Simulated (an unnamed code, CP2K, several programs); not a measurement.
TlBiSe2 (ordering on rocksalt): methods side by side

TlBiSe2 as one 8-atom ordering (R-3m) on the rocksalt lattice (it has left that coordination), relaxed with r2SCAN in the unnamed code, was computed with several methods. The symmetry is R-3m (No. 166, trigonal); conventional cell a = 4.258 Å, c = 46.971 Å, 30.73 Å³ an atom. Around Tl lie 3 Se at 3.02 Å; around Bi lie 6 Se at 2.89–3.10 Å; around Se lie 6 Tl at 3.02 Å; around Se lie 3 Bi at 2.89 Å; around Se lie 6 Bi at 3.10 Å. Computed, not measured; no magnetism was allowed, and whether the structure is a known phase isn't checked.

Space group R-3m:H (No. 166). a = 4.258 Å, b = 4.258 Å, c = 46.971 Å, α = 90.00°, β = 90.00°, γ = 120.00°

| atom | site | symmetry | x | y | z |
| --- | --- | --- | --- | --- | --- |
| Tl | 6c | 3m | 0.0000 | 0.0000 | 0.8706 |
| Bi | 6c | 3m | 0.6667 | 0.3333 | 0.7068 |
| Se | 3b | -3m | 0.6667 | 0.3333 | 0.8333 |
| Se | 6c | 3m | 0.0000 | 0.0000 | 0.7389 |
| Se | 3a | -3m | 0.0000 | 0.0000 | 0.0000 |

Gaps and times are for a single point on this cell; volume and bulk modulus come from each method's own relaxation or energy curve at fixed shape, which is too stiff where a cell has free coordinates or axes. Times are rough, from shared hosts (Arm Neoverse V2), and each method has its own mesh and cell size. A double dagger marks a value from a curve with shape and coordinates held. A star marks a curve whose lowest point is an end point. Gaps from k meshes are read at a limited set of points (mesh, symmetry points, PBE's band edges), so each method's own least gap may be somewhat smaller. Minimal bases can be far off for gaps. Curves at held shape can't give the bulk modulus of a layered or molecular crystal, so none is listed. d marks a direct gap, i an indirect one (no mark: not told apart), a dash a value that wasn't computed or didn't pass its checks.

| method | kind | gap (eV) | own volume (Å³/atom) | bulk modulus (GPa) | atoms computed | processor time |
| --- | --- | --- | --- | --- | --- | --- |
| light PBE (260 eV and a coarse mesh) | light plane-wave | 0.05 i | – | – | 8 | 8.3 s |
| PBE | semilocal | 0.05 i | 31.53 | – | 8 | 55 s |
| r2SCAN | semilocal | 0.04 d | 30.73 | – | 8 | 2.3 min |
| PBE/SZV (CP2K) | small basis | 0.10 i | 34.06*‡ | – | 8 | – |
| PBE/DZVP (CP2K) | small basis | 0.06 i | – | – | 8 | – |

Volumes against r2SCAN's: PBE +2.6 %.

Runs without a result: GLLB-SC (GPAW) (single point, out of time).

Spin-orbit coupling is left out; in compounds of Pb, Bi, Tl or Hg it can lower a gap by up to about 1 eV, split its edges or invert the bands.
